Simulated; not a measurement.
Method: DFT PBE, scalar-relativistic, plane waves, PAW. Settings: cutoff 420 eV, Γ-centred meshes spaced at most about 0.3 Å⁻¹, and about 0.25 Å⁻¹ or finer for metals (2π included), Gaussian smearing. No spin polarisation.

These are static total energies at zero pressure.

Task: Which of these relaxed structures of ZnCdTeS4 is the lowest in energy?
A.

```xyz
14
Lattice="-3.7614 3.8549 5.5894 3.7614 -3.8549 5.5894 3.7614 3.8549 -5.5894" Properties=species:S:1:pos:R:3 pbc="T T T"
Zn    1.8807   -1.9274    2.7947
Zn    1.8807    1.9274   -2.7947
Cd    3.7614    1.9274    1.6733
Cd    0.0000    1.9274    3.9161
Te    0.0000    0.0000    0.0000
Te    0.0000    3.8549    0.0000
S     0.0000    4.1230    2.6745
S     3.7614   -0.2682    2.9149
S     3.7614    3.5867   -2.9149
S     0.0000    0.2682    8.5043
S     1.8721    5.7823    0.1358
S     1.8892    1.9274    5.7252
S     1.8892   -1.9274    5.4536
S     1.8721    1.9274   -0.1358
```

B.

```xyz
7
Lattice="-2.8512 2.8512 5.6165 2.8512 -2.8512 5.6165 2.8512 2.8512 -5.6165" Properties=species:S:1:pos:R:3 pbc="T T T"
Zn    0.0000    2.8512    2.8083
Cd    2.8512    0.0000    2.8083
Te    0.0000    0.0000    5.6165
S     1.4560    1.6320    4.2252
S     1.3952    1.2192   -1.3914
S     1.6320   -1.4560    7.0079
S     1.2192    4.3071    1.3914
```

C.

```xyz
7
Lattice="3.9573 0.0000 0.0000 -1.9786 3.4271 0.0000 0.0000 0.0000 11.7851" Properties=species:S:1:pos:R:3 pbc="T T T"
Zn    0.0000    2.2847    0.5760
Cd    1.9786    1.1424    3.9926
Te    0.0000    2.2847    7.7396
S     1.9786    1.1424    9.1907
S     0.0000    2.2847    3.0215
S     0.0000    0.0000   11.7208
S     0.0000    0.0000    6.1499
```

Result: A. The next of these, C, lies 36 meV/atom higher. Forms: A Imma; C P3m1; B I-4. Counting S atoms around Cd, Te and Zn (those within 1.25 times the shortest such distance or 1.15 times the sum of covalent radii, 1.27 where that leaves under three): A has Zn 6, Cd 4, Te 6; C has Zn 4, Cd 3, Te 6; B has Zn 4, Cd 4, Te 4. All come from invented guesses.

Weakly bound directions are ill-defined at this level, which has no dispersion term (P3m1), and this can change margins and order among such cells. These runs have no spin–orbit coupling, which can matter for Te. Cells relaxed within their symmetry can be saddle points. Some types were kept out of the candidates beforehand, so the set may lack a known form.
